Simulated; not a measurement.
The elements of this relaxed trial crystal are hidden behind letters.

```
lattice vectors (Å)
   4.5097    0.0000    0.0000
   0.0000    4.5097    0.0000
   0.0000    0.0000    7.7969
fractional positions
X 0.0000 0.0000 0.5000
Z 0.0000 0.5000 0.6615
Z 0.0000 0.0000 0.1703
Z 0.5000 0.5000 0.1658
Z 0.5000 0.0000 0.6615
Z 0.0000 0.5000 0.3385
Z 0.0000 0.0000 0.8297
Z 0.5000 0.5000 0.8342
Z 0.5000 0.0000 0.3385
Q 0.0000 0.5000 0.0000
Q 0.5000 0.5000 0.5000
Q 0.5000 0.0000 0.0000
```

Computed with an electronic-structure code, DFT PBE, scalar-relativistic, plane waves, PAW. Settings of the last relaxation (12-atom cell): 420 eV, 8×8×6 k points, Gaussian smearing of 0.10 eV, no spin polarisation.

* Space group: P4/mmm (No. 123)
* Conventional cell: a = 4.510 Å, c = 7.797 Å
* Volume per atom: 13.21 Å³
* Density: 5.91 g/cm³
* Formation energy: −0.44 eV/atom
* Gap on the 8×8×6 mesh of the 12-atom cell: 0 eV (a metal)

Energies are uncorrected and count from the elements' standard states at the same level.

**Question.** X is a d-block element of period 4, Z is a p-block element of period 3 and Q is a d-block element of period 5. Which elements are they?

**Answer.** X = Cr, Z = Si, Q = Mo, so the formula is CrSi8Mo3. Density times volume gives a mean mass of 5.91 × 13.21/1.6605 = 47.0 u per atom, and this set has 47.0 u. Cr has 10 Si at 2.57–2.58 Å and 4 Mo at 3.19 Å; around Si on a site of symmetry 2mm lie 5 Si at 2.52–2.63 Å, 2 Cr at 2.58 Å, 3 Mo at 2.58–2.64 Å and 4 Si at 3.19 Å; around Mo on a site of symmetry mmm lie 10 Si at 2.60–2.64 Å and 4 Mo at 3.19 Å; 3 more sites not described. Other sets within the hints have nearly the same mass, so mass alone doesn't settle it; this one was computed.

Trial moments died out on the coarse mesh, so the last step has no spin; another magnetic start might hold. A later test with randomly moved atoms came back to the same energy, though modes that don't fit the test's cell weren't probed.

Wall times with 12 atoms in the input, where recorded: PBE single point (2 runs), 1 to 4.8 s each; PBE cell relaxation, 9.4 s. They ran on 4 threads of Intel Xeon 6975P-C (Granite Rapids). Launch command: `dft run input.yaml --threads 4 --pin off --max-ram 8192MiB --backend cpu --events-out ev --progress --plain --runs-dir out`. The times give a sense of scale, and aren't a controlled comparison. The hosts were shared, and the program was a development build.
